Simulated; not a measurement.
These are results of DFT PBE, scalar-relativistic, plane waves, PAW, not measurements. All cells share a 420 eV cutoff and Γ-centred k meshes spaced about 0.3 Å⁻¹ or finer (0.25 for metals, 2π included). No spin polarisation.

Relaxed structures of Ta₂Be, with energies over the first row. Coordination counts all near atoms (those within 1.25 times the shortest distance at each site; a plus sign parts nearer from farther groups; a slash parts the counts of unlike sites).

```csv
#,form,sites,V (Å³/atom),coordination,ΔE (meV/atom)
1,I4/mcm,Ta 8h; Be 4a,14.9,"Ta 15, Be 10",0
2,"Ni2In type, P6_3/mmc","Ta 2a, 2d; Be 2c",15.2,"Ta 11/14, Be 11",167
```

A further structure, relaxed alike:

Space group P-62m (No. 189). a = 6.765 Å, b = 6.765 Å, c = 3.447 Å, α = 90.00°, β = 90.00°, γ = 120.00°
```json
{"atom": "Ta", "site": "3f", "symmetry": "m2m", "x": "0.2550", "y": "0.0000", "z": "0.0000"}
{"atom": "Ta", "site": "3g", "symmetry": "m2m", "x": "0.5960", "y": "0.0000", "z": "0.5000"}
{"atom": "Be", "site": "2c", "symmetry": "-6..", "x": "0.3333", "y": "0.6667", "z": "0.0000"}
{"atom": "Be", "site": "1b", "symmetry": "-62m", "x": "0.0000", "y": "0.0000", "z": "0.5000"}
```

Question: Place it among the others.

Answer: It falls between rows 1 and 2, 73 meV/atom above row 1, with space group P-62m (No. 189) and 15.2 Å³/atom; it is of the Fe2P type. Counting all near atoms, this cell has Ta 11/4+8, Be 6+3/9 and row 1 has Ta 15, Be 10. Ta on its first site has 4 Be at 2.44–2.56 Å, 8 Ta at 2.88–2.99 Å and 2 Ta at 3.45 Å; Ta on its second site is surrounded by 5 Be at 2.68–2.73 Å, 6 Ta at 2.88–2.95 Å and 6 Ta at 3.45–3.56 Å; around Be on a site of symmetry -6 lie 9 Ta at 2.56–2.68 Å; Be on a site of symmetry -62m is surrounded by 6 Ta at 2.44 Å and 3 Ta at 2.73 Å.

Spin–orbit coupling, which can matter for Ta, is left out. Cells relaxed within their symmetry can be saddle points.

Wall times, where recorded: PBE cell relaxation (3 runs, 6 to 9 atoms), 1.8 to 4.5 min each on one thread; PBE phonon run, 14 min on 3 threads. They ran on AMD EPYC 7571. Launch command of the longest: `dft run input.yaml --threads 3 --pin off --max-ram 7680MiB --backend cpu --events-out ev --progress --plain --runs-dir out`. The times give a sense of scale, and aren't a controlled comparison. The hosts were shared, and the program was a development build.
